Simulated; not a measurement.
The calculation used DFT PBE, scalar-relativistic, plane waves, PAW. All cells share a 420 eV cutoff and Γ-centred k meshes spaced at most about 0.3 Å⁻¹ (about 0.25 or finer for metals, 2π included). No spin polarisation.

Each guess is relaxed in cell and atoms at zero pressure, on a coarse mesh first where it starts far from rest and then on a converged one. The steps can't lower the symmetry of the start, but it can rise. Energies are static (0 K, no zero-point motion).

Two unrelaxed guesses for Mo2H3:

Guess 1.

```xyz
5
Lattice="3.3253 0.0000 0.0000 -1.6627 2.8798 0.0000 0.0000 0.0000 5.2857" Properties=species:S:1:pos:R:3 pbc="T T T"
H     1.6627    0.9599    1.8706
H     0.0000    1.9199    3.4152
H     0.0000    0.0000    0.0000
Mo    1.6627    0.9599    3.9674
Mo    0.0000    1.9199    1.3183
```

Guess 2.

```xyz
5
Lattice="3.4929 0.0000 0.0000 -1.7465 3.0249 0.0000 0.0000 0.0000 6.0245" Properties=species:S:1:pos:R:3 pbc="T T T"
H     1.7464    0.0000    0.3159
H    -0.8732    1.5125    0.3159
H     0.8732    1.5125    0.3159
Mo    0.0000    0.0000    5.4403
Mo    0.0000    0.0000    2.9088
```

Question: Where do they end, and which end is lower?

Answer: Guess 1 ends lower, by 0.80 eV/atom. Guess 1: P-3m1 at 10.1 Å³/atom → P-3m1 (La2O3 (A sesquioxide) type) at 7.8 Å³/atom; Guess 2: P6mm at 12.7 Å³/atom → P6/mmm at 8.3 Å³/atom. Counting H atoms around Mo (those within 1.25 times the shortest such distance or 1.15 times the sum of covalent radii), the end of guess 1 has Mo 7 and the end of guess 2 has Mo 6. End of guess 1. Conventional cell: a = 3.025 Å, c = 4.917 Å. H on a site of symmetry 3m is surrounded by 4 Mo at 1.91–1.94 Å and 3 H at 2.10 Å; around H on a site of symmetry -3m lie 6 Mo at 2.07 Å; around Mo lie 4 H at 1.91–1.94 Å, 3 H at 2.07 Å and 3 Mo at 2.82 Å. End of guess 2. Conventional cell: a = 3.032 Å, c = 5.205 Å. H is surrounded by 4 H at 1.52 Å and 4 Mo at 2.03 Å; Mo has 6 H at 2.03 Å, 1 Mo at 2.49 Å and 1 Mo at 2.71 Å.

Cells without such a test can be saddle points. Shaken at random and relaxed again, the end of guess 1 came back. With hydrogen, zero-point motion can shift such differences by 10 meV/atom or more.
